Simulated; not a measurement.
Y started on an Al site and Y started on an Al site, 7.58 Å apart at the start in zincblende AlN, 64 atoms, charge 0

Method: DFT, r2SCAN, PAW, plane waves.

Input file:

```yaml
crystal:
  lattice:
    - [8.755444, 0.000000, 0.000000]
    - [0.000000, 8.755444, 0.000000]
    - [0.000000, 0.000000, 8.755444]
  atoms:
    - { symbol: Y, position: [0.998429, 0.999183, 0.998829] }
    - { symbol: Y, position: [0.498473, 0.499170, 0.498751] }
    - { symbol: Al, position: [0.999521, 0.000147, 0.500289] }
    - { symbol: Al, position: [0.999520, 0.500516, 0.999823] }
    - { symbol: Al, position: [0.000000, 0.500119, 0.499855] }
    - { symbol: Al, position: [0.499962, 0.000146, 0.999832] }
    - { symbol: Al, position: [0.499533, 0.000517, 0.499860] }
    - { symbol: Al, position: [0.499519, 0.500145, 0.000328] }
    - { symbol: Al, position: [0.253659, 0.254239, 0.002061] }
    - { symbol: Al, position: [0.245017, 0.245562, 0.502074] }
    - { symbol: Al, position: [0.254187, 0.746094, 0.998158] }
    - { symbol: Al, position: [0.245462, 0.754799, 0.498129] }
    - { symbol: Al, position: [0.745468, 0.254775, 0.998128] }
    - { symbol: Al, position: [0.754194, 0.246081, 0.498150] }
    - { symbol: Al, position: [0.745008, 0.745589, 0.002052] }
    - { symbol: Al, position: [0.753685, 0.754222, 0.502003] }
    - { symbol: Al, position: [0.253621, 0.002264, 0.253989] }
    - { symbol: Al, position: [0.254217, 0.998383, 0.745808] }
    - { symbol: Al, position: [0.244961, 0.502348, 0.245306] }
    - { symbol: Al, position: [0.245522, 0.498405, 0.754535] }
    - { symbol: Al, position: [0.745496, 0.998423, 0.254520] }
    - { symbol: Al, position: [0.744970, 0.002320, 0.745305] }
    - { symbol: Al, position: [0.754222, 0.498397, 0.245800] }
    - { symbol: Al, position: [0.753622, 0.502237, 0.753955] }
    - { symbol: Al, position: [0.001663, 0.254250, 0.253974] }
    - { symbol: Al, position: [0.997800, 0.254800, 0.745794] }
    - { symbol: Al, position: [0.997791, 0.746090, 0.254487] }
    - { symbol: Al, position: [0.001751, 0.745583, 0.745314] }
    - { symbol: Al, position: [0.501717, 0.245552, 0.245345] }
    - { symbol: Al, position: [0.497830, 0.246106, 0.754484] }
    - { symbol: Al, position: [0.497828, 0.754837, 0.245763] }
    - { symbol: Al, position: [0.501649, 0.754206, 0.753970] }
    - { symbol: N, position: [0.140602, 0.141196, 0.140938] }
    - { symbol: N, position: [0.121752, 0.122325, 0.627002] }
    - { symbol: N, position: [0.121711, 0.627228, 0.122055] }
    - { symbol: N, position: [0.126696, 0.622346, 0.622087] }
    - { symbol: N, position: [0.626647, 0.122316, 0.122082] }
    - { symbol: N, position: [0.621746, 0.127281, 0.622066] }
    - { symbol: N, position: [0.621773, 0.622336, 0.127044] }
    - { symbol: N, position: [0.640606, 0.641187, 0.640923] }
    - { symbol: N, position: [0.377484, 0.378072, 0.126849] }
    - { symbol: N, position: [0.358110, 0.358719, 0.641866] }
    - { symbol: N, position: [0.373465, 0.878480, 0.122149] }
    - { symbol: N, position: [0.377848, 0.874049, 0.622162] }
    - { symbol: N, position: [0.877874, 0.374041, 0.122177] }
    - { symbol: N, position: [0.873482, 0.378467, 0.622163] }
    - { symbol: N, position: [0.858045, 0.858683, 0.141898] }
    - { symbol: N, position: [0.877488, 0.878085, 0.626859] }
    - { symbol: N, position: [0.377466, 0.127014, 0.377811] }
    - { symbol: N, position: [0.373468, 0.122461, 0.878126] }
    - { symbol: N, position: [0.358005, 0.642257, 0.358328] }
    - { symbol: N, position: [0.377850, 0.622416, 0.873830] }
    - { symbol: N, position: [0.877842, 0.122424, 0.373821] }
    - { symbol: N, position: [0.858009, 0.142222, 0.858361] }
    - { symbol: N, position: [0.873488, 0.622450, 0.378180] }
    - { symbol: N, position: [0.877471, 0.627051, 0.877800] }
    - { symbol: N, position: [0.126497, 0.378030, 0.377809] }
    - { symbol: N, position: [0.121872, 0.374049, 0.878170] }
    - { symbol: N, position: [0.121788, 0.878455, 0.373793] }
    - { symbol: N, position: [0.141587, 0.858664, 0.858423] }
    - { symbol: N, position: [0.641603, 0.358648, 0.358399] }
    - { symbol: N, position: [0.621856, 0.378459, 0.873846] }
    - { symbol: N, position: [0.621889, 0.874036, 0.378203] }
    - { symbol: N, position: [0.626449, 0.878059, 0.877798] }
  symmetry: { detect: false }
kpoints:
  mp_grid: { grid: [1, 1, 1], shift: [0.25, 0.25, 0.25] }
hamiltonian:
  xc: r2scan
scf:
  occupations: { method: fermi_dirac, width: 0.01 }
output:
  forces: true
  eigenvalues: true
  populations: true
  eigenstates: { kpoints: [[0.25, 0.25, 0.25]], e_range: [-6.0, 6.0], localisation: true }
```

Command:

```sh
dft run in.yaml --threads 8 --pin off --max-ram 13300MiB --runs-dir r --events-out ev --progress --plain
```

Output (machine lines and repeated set-up lines are left out; […] marks rows cut from tables):

```
Pseudopotentials: kind: paw
Functional definition: r2SCAN
  parameter k0 = 0.174
  parameter k1 = 0.065
  parameter a1 = 4.9479
  exchange = r2scan_x(k0 = k0, k1 = k1, a1 = a1)
  correlation = r2scan_c
Crystal: 64 atoms, lattice volume = 671.173 Å³
Basis set: ecut = 500 eV, 17071 PW (Γ), exchange–correlation on 256×256×256 points (64 copies of the dense FFT grid, shifted against one another)
Bands: 200, of which v1, the nominal top of the filled ones, is band 136 counted from 1 (135 counted from 0)
Symmetry: 1 space group operations
k-points: 1
Non-local potential: Y, projectors of the file, l = 0: 3, l = 1: 2, l = 2: 2, l = 3: 1
Non-local potential: Al, projectors of the file, l = 0: 2, l = 1: 2, l = 2: 1
Non-local potential: N, projectors of the file, l = 0: 2, l = 1: 2, l = 2: 1
PAW form: soft (Blöchl's): semilocal exchange-correlation on the pseudo side does not see the compensation charge
PAW frozen core: Y, regenerated for the run's functional (the file was generated under x = pbe(κ = 0.804, μ = 0.2195149727645171), c = pbe(β = 0.06672455060314922))
PAW frozen core: Al, regenerated for the run's functional (the file was generated under x = pbe(κ = 0.804, μ = 0.2195149727645171), c = pbe(β = 0.06672455060314922))
PAW frozen core: N, regenerated for the run's functional (the file was generated under x = pbe(κ = 0.804, μ = 0.2195149727645171), c = pbe(β = 0.06672455060314922))
PAW one-centre angular grid: Y, 590 points (default); XC on 160 Gauss nodes
PAW one-centre angular grid: Al, 302 points (default); XC on 160 Gauss nodes
PAW one-centre angular grid: N, 302 points (default); XC on 160 Gauss nodes
Initial density: superposition of atomic densities (neutral atoms: chi_scale 0, normalization atom), corrected by the library's trained network
Initial wavefunctions: pseudopotential atomic-orbital guess
Functional: x = r2scan, c = r2scan; τ floored in thin density (d = 2e-4 eV/Å³)
SCF iter   1: F=—  HF=-36342.732739 eV  |F-HF|=—  |Δ(HF+E_count)|=         —  Δρ=7.72e-3  dr2=4.84e-1  dr2_τ=5.25e0  ethr=1.77e-3  ⟨swp⟩=6.0  Hψ=908  notcnv=0  defer=28
preconditioner: auto → Resta (q_TF=auto, 2.347 Å⁻¹)  ε∞=3.6  [insulator: Δε(μ)=4.516 eV  Ē_g=14.504 eV  σ=0.010 eV  W_gap=1.00  n_scr=146 (ndim 8)  ℏωp=23.5 eV  f_vac=0.000  D(μ)=0.00/eV (n_scr^D=0)  ε∞_Penn≈3.6]
SCF iter   2: F=—  HF=-36345.049477 eV  |F-HF|=—  |Δ(HF+E_count)|=    2.32e0  Δρ=5.21e-3  dr2=1.44e-1  dr2_τ=6.40e-3  ethr=1.78e-4  ⟨swp⟩=3.0  Hψ=378  notcnv=0  defer=57
SCF iter   3: F=—  HF=-36345.030124 eV  |F-HF|=—  |Δ(HF+E_count)|=   1.94e-2  Δρ=1.41e-3  dr2=1.07e-2  dr2_τ=2.58e-3  ethr=5.28e-5  ⟨swp⟩=2.0  Hψ=246  notcnv=0  defer=57
SCF iter   4: F=—  HF=-36345.028707 eV  |F-HF|=—  |Δ(HF+E_count)|=   1.42e-3  Δρ=5.38e-4  dr2=1.83e-3  dr2_τ=5.10e-4  ethr=3.93e-6  ⟨swp⟩=2.0  Hψ=277  notcnv=0  defer=57
SCF iter   5: F=—  HF=-36345.028402 eV  |F-HF|=—  |Δ(HF+E_count)|=   3.05e-4  Δρ=2.12e-4  dr2=3.07e-4  dr2_τ=5.96e-6  ethr=6.74e-7  ⟨swp⟩=2.0  Hψ=240  notcnv=0  defer=57
SCF iter   6: F=—  HF=-36345.028381 eV  |F-HF|=—  |Δ(HF+E_count)|=   2.14e-5  Δρ=5.27e-5  dr2=1.80e-5  dr2_τ=3.97e-7  ethr=1.13e-7  ⟨swp⟩=3.0  Hψ=270  notcnv=0  defer=57
SCF iter   7: F=—  HF=-36345.028982 eV  |F-HF|=—  |Δ(HF+E_count)|=   6.02e-4  Δρ=6.68e-6  dr2=3.23e-7  dr2_τ=1.45e-8  ethr=6.61e-9  ⟨swp⟩=2.0  Hψ=243  notcnv=0  defer=57
SCF iter   8: F=-36345.028982 eV  HF=-36345.028982 eV  |F-HF|=1.38e-8  |Δ(HF+E_count)|=   2.94e-8  Δρ=1.83e-6  dr2=2.15e-8  dr2_τ=3.09e-9  ethr=3.68e-11  ⟨swp⟩=21.0  Hψ=1350  notcnv=0
SCF 1 converged in 8 iterations: F = -36345.028982 eV  dr2 = 2.15e-8
  greatest PAW one-centre occupation: 0.997 electrons in one spin orbital (limit 2), on the Y atom at site 1 (counted from 0), in its partial waves of l = 0
NSCF: frozen V_eff on 1 k-points
SCF converged after 8 iterations
Free energy (F): -36345.028982 eV
Harris-Foulkes:  -36345.028982 eV  (|F-HF|=1.38e-8)
Internal energy: -36345.028982 eV  (E = F + TS)
E sigma→0 (E₀):  -36345.028982 eV
Fermi energy:    9.688614 eV
--- Per-component energies (eV) ---
  E_band       = 243.416598
  E_kinetic    = 5738.226028
  E_local      = -8369.317242  (includes V_loc(G=0)·N_el)
  E_nonlocal   = 1827.708965
  E_hartree    = 2941.022599
  E_xc         = -3438.110824
  E_vxc        = -4211.945883  (∫ρ·V_xc dr)
  E_paw        = -24020.421694  (= ΣΔE_a)
  E_vpaw       = -850.164530  (= ΣTr[D̂ρ^β])
  E_aug_tail   = 0.000558  (compensation charges beyond the density's cutoff)
  E_vtau       = 226.859938  (kinetic-family band-sum trace: ∫τ·v_τ [+ j·A + Jᵃ·Aᵃ] dr)
  E_ewald      = -11021.080158
  E_core_change = -3.057215  (= ΣΔE_core)
  E_smearing   = -0.000000  (= −TS)
  E_closure    = -0.000000  (closes the sum)
  Σ components = -36345.028982   (vs F -36345.028982, Δ=0.00e0)
--- Forces (eV/Å), atoms counted from 1 ---
  atom   1  Y      0.03248495     0.01197514     0.01502319
  atom   2  Y      0.02570313     0.02067858     0.01846760
  atom   3  Al     0.00348654    -0.00034943     0.00294408
  atom   4  Al     0.00542580     0.00235018     0.00497718
  atom   5  Al    -0.00266213     0.00546357     0.00359888
  atom   6  Al    -0.00438522     0.00302097     0.00229226
  atom   7  Al     0.00759270     0.00144508     0.00388979
  atom   8  Al     0.00857701     0.00004455    -0.00029060
  atom   9  Al    -0.01043338    -0.01206246     0.04431439
  atom  10  Al     0.01827187     0.02070029     0.06091598
  atom  11  Al    -0.01508233     0.01377534    -0.05883177
  atom  12  Al     0.01378365    -0.01026150    -0.06041014
  atom  13  Al     0.01325661    -0.00845540    -0.05330046
  atom  14  Al    -0.01260093     0.01715037    -0.05934745
  atom  15  Al     0.01573730     0.01626043     0.05994337
  atom  16  Al    -0.01236692    -0.00920738     0.05834714
  atom  17  Al    -0.01195593     0.05152226    -0.01434448
  atom  18  Al    -0.01754621    -0.05617949     0.01856766
  atom  19  Al     0.01958525     0.05871068     0.02077500
  atom  20  Al     0.01235778    -0.05949320    -0.01352124
  atom  21  Al     0.01180082    -0.06189868    -0.00820628
  atom  22  Al     0.01785385     0.06156028     0.02040034
  atom  23  Al    -0.01361345    -0.05965408     0.02014515
  atom  24  Al    -0.00906550     0.05923088    -0.00806132
  atom  25  Al     0.05680368    -0.01503354    -0.00761519
  atom  26  Al    -0.05505298    -0.01332473     0.01653010
  atom  27  Al    -0.05710007     0.01433677    -0.01092517
  atom  28  Al     0.05965542     0.01931344     0.02497034
  atom  29  Al     0.06438272     0.02179379     0.01977138
  atom  30  Al    -0.05983994     0.01735588    -0.00806103
  atom  31  Al    -0.06005440    -0.01454721     0.02192136
  atom  32  Al     0.05806596    -0.00989266    -0.01036359
  atom  33  N      0.09311814     0.09493333     0.09657153
  atom  34  N     -0.00017502     0.00179194    -0.03328255
  atom  35  N     -0.00000404    -0.02950162    -0.00142477
  atom  36  N     -0.03424737    -0.00264629    -0.00245878
  atom  37  N     -0.03055093     0.00273045    -0.00185332
  atom  38  N     -0.00251559    -0.03821628    -0.00234071
  atom  39  N     -0.00290343     0.00138655    -0.04028942
  atom  40  N      0.09252771     0.09405325     0.09449579
  atom  41  N     -0.00350929    -0.00289917    -0.03262537
  atom  42  N     -0.10754170    -0.11057302     0.10030629
  atom  43  N      0.02644347    -0.00620621     0.00297022
  atom  44  N     -0.00554338     0.02363721     0.00237816
  atom  45  N     -0.00933685     0.02499125    -0.00136616
  atom  46  N      0.02581498    -0.00822091     0.00046682
  atom  47  N     -0.10375904    -0.10657971     0.09821947
  atom  48  N     -0.00350297    -0.00490218    -0.03914196
  atom  49  N     -0.00126013    -0.02870612    -0.00174681
  atom  50  N      0.02821543     0.00247004     0.00083600
  atom  51  N     -0.10235630     0.09734323    -0.10602883
  atom  52  N     -0.00583623     0.00578174     0.02577505
  atom  53  N     -0.00479955     0.00617925     0.02182882
  atom  54  N     -0.10372111     0.09730792    -0.10800667
  atom  55  N      0.02838184    -0.00256159    -0.00666860
  atom  56  N     -0.00337156    -0.03188475    -0.00534179
  atom  57  N     -0.03257626     0.00195372    -0.00263948
  atom  58  N      0.00013796     0.02436440    -0.00500497
  atom  59  N      0.00538770    -0.00642271     0.02580083
  atom  60  N      0.09478704    -0.10134991    -0.10486847
  atom  61  N      0.09571304    -0.10498447    -0.10742765
  atom  62  N     -0.00395252    -0.00593792     0.02133086
  atom  63  N     -0.00251308     0.02970506    -0.00919377
  atom  64  N     -0.02960538    -0.00328451    -0.00371924
  max |Σ_I F_I| component: 8.07e-5 eV/Å
--- Band table (eV) ---
  k-point 0: bands = ["-33.0498", "-33.0489", "-12.9939", "-12.9931", "-12.9918", "-12.9913", "-12.9829", "-12.9814", "-8.2175", "-7.7101", "-7.7099", "-7.5106", "-7.2563", "-7.2561", "-6.9889", "-6.8236", "-6.8032", "-6.8029", "-6.5825", "-6.5823", "-6.5663", "-6.5485", "-6.3745", "-6.3743", "-6.3693", "-6.3686", "-6.2552", "-6.1668", "-6.1666", "-6.0286", "-6.0057", "-6.0055", "-5.9994", "-5.736 …
--- Löwdin populations: 64 sites ---
  site symbol       q [e]
     0      Y     10.0549
     1      Y     10.0550
     2     Al      1.8770
     3     Al      1.8770
     4     Al      1.8770
     5     Al      1.8770
     6     Al      1.8770
     7     Al      1.8769
     8     Al      1.8731
     9     Al      1.8734
    10     Al      1.8777
    11     Al      1.8777
    12     Al      1.8777
    13     Al      1.8776
    14     Al      1.8735
    15     Al      1.8731
    16     Al      1.8730
    17     Al      1.8777
    18     Al      1.8735
    19     Al      1.8776
    20     Al      1.8776
    21     Al      1.8734
    22     Al      1.8776
    23     Al      1.8731
    24     Al      1.8731
    25     Al      1.8777
    26     Al      1.8776
    27     Al      1.8735
    28     Al      1.8735
    29     Al      1.8777
    30     Al      1.8777
    31     Al      1.8731
    32      N      6.0063
    33      N      6.0627
    34      N      6.0628
    35      N      6.0628
    36      N      6.0628
    37      N      6.0628
    38      N      6.0628
    39      N      6.0063
    40      N      6.0621
    41      N      5.9960
    42      N      6.0602
    43      N      6.0602
    44      N      6.0602
    45      N      6.0602
    46      N      5.9961
    47      N      6.0621
    48      N      6.0621
    49      N      6.0601
    50      N      5.9961
    51      N      6.0602
    52      N      6.0602
    53      N      5.9961
    54      N      6.0601
    55      N      6.0620
    56      N      6.0621
    57      N      6.0601
    58      N      6.0602
    59      N      5.9961
    60      N      5.9961
    61      N      6.0602
    62      N      6.0601
    63      N      6.0620
  spilling = 0.007930 (of n_electrons = 272.000000)
```

Absolute energies hang on the potentials; compare differences alone.

The atoms are those of an earlier PBEsol relaxation. One k point and one spin start were run, so the state needn't be the lowest, and an added charge can sit in a band of the host.

Time: 26 s of wall time on 8 threads of a Neoverse-V2 processor, on a host shared with other runs; peak host memory 2.1 GiB.
